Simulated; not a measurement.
## Single run: SrSi₆

Input:

```yaml
crystal:
  lattice:
    - [5.095639, 0.0, 0.0]
    - [0.0, 5.095639, 0.0]
    - [0.0, 0.0, 5.095639]
  atoms:
    - { symbol: Sr, position: [0.0, 0.0, 0.0] }
    - { symbol: Si, position: [0.5, 0.5, 0.207] }
    - { symbol: Si, position: [0.5, 0.5, 0.793] }
    - { symbol: Si, position: [0.207, 0.5, 0.5] }
    - { symbol: Si, position: [0.793, 0.5, 0.5] }
    - { symbol: Si, position: [0.5, 0.207, 0.5] }
    - { symbol: Si, position: [0.5, 0.793, 0.5] }
  symmetry: { tolerance: 0.0003 }
kpoints:
  mp_grid: { grid: [4, 3, 5], shift: [0, 0, 0] }
magnetization:
  spin_polarized: false
scf:
  occupations: { method: fermi_dirac }
  max_iter: 50
hamiltonian:
  pseudopotentials: { kind: paw }
  xc: r2scan
basis:
  ecutwfc: 500
output:
  forces: true
  stress: true
  eigenvalues: true
```

Run with:

```bash
dft run input.yaml --threads 1 --pin off --max-ram 2560MiB --backend cpu --events-out ev --progress --plain --runs-dir out
```

Origin of the cell: a known structure type with other elements, at an estimated volume, so it need not be a known compound.

The smearing width isn't typed, so it takes its default of 0.1 eV.

Output (shortened):

```
SCF iter   1: F=—  HF=-7378.996258 eV  Δρ=5.40e-3  dr2=9.08e-2  dr2_τ=1.99e-1
SCF iter   2: F=—  HF=-7379.040544 eV  Δρ=3.58e-3  dr2=3.52e-2  dr2_τ=2.53e-4
SCF iter   3: F=—  HF=-7379.034772 eV  Δρ=8.41e-4  dr2=2.93e-3  dr2_τ=6.93e-5
SCF iter   4: F=—  HF=-7379.034455 eV  Δρ=4.19e-4  dr2=5.34e-4  dr2_τ=4.88e-6
SCF iter   5: F=—  HF=-7379.034473 eV  Δρ=9.40e-5  dr2=2.05e-5  dr2_τ=2.32e-7
SCF iter   6: F=—  HF=-7379.034486 eV  Δρ=2.95e-5  dr2=3.71e-6  dr2_τ=2.88e-8
SCF iter   7: F=—  HF=-7379.034488 eV  Δρ=1.07e-5  dr2=2.61e-7  dr2_τ=8.75e-9
SCF iter   8: F=-7379.034488 eV  HF=-7379.034488 eV  Δρ=3.84e-6  dr2=2.60e-8  dr2_τ=7.06e-10
SCF 1 converged in 8 iterations: F = -7379.034488 eV  dr2 = 2.60e-8
SCF converged after 8 iterations
Free energy (F): -7379.034488 eV
Harris-Foulkes:  -7379.034488 eV  (|F-HF|=9.73e-9)
Internal energy: -7378.930248 eV  (E = F + TS)
E sigma→0 (E₀):  -7378.982368 eV
Entropy (-TS):   -0.104240 eV (-14.891 meV/atom)
[… 21 lines left out …]
  atom   3  Si     0.000000     0.000000     7.322236
  atom   4  Si    -6.930228     0.000000     0.000000
  atom   5  Si     6.930228     0.000000     0.000000
  atom   6  Si     0.000000    -6.713634     0.000000
  atom   7  Si     0.000000     6.713634     0.000000
  max |Σ_I F_I| component: 1.78e-15 eV/Å
--- Stress (GPa, compression-positive) ---
       39.846218       0.000000       0.000000
        0.000000      33.825892       0.000000
        0.000000       0.000000      43.115683
  P = ⅓ Tr σ = 38.9293 GPa (389.293 kbar)
```

Task: Why shouldn't this run be trusted?

Result: It holds a mesh that breaks the symmetry: `kpoints.mp_grid.grid` typed as [4, 3, 5]. Self-consistency was reached. Its numbers aren't properties of the system.

The run took 11 s on 1 thread of Arm Neoverse V2, with other jobs on the host, peak memory 0.63 GiB, from the program's own first density.
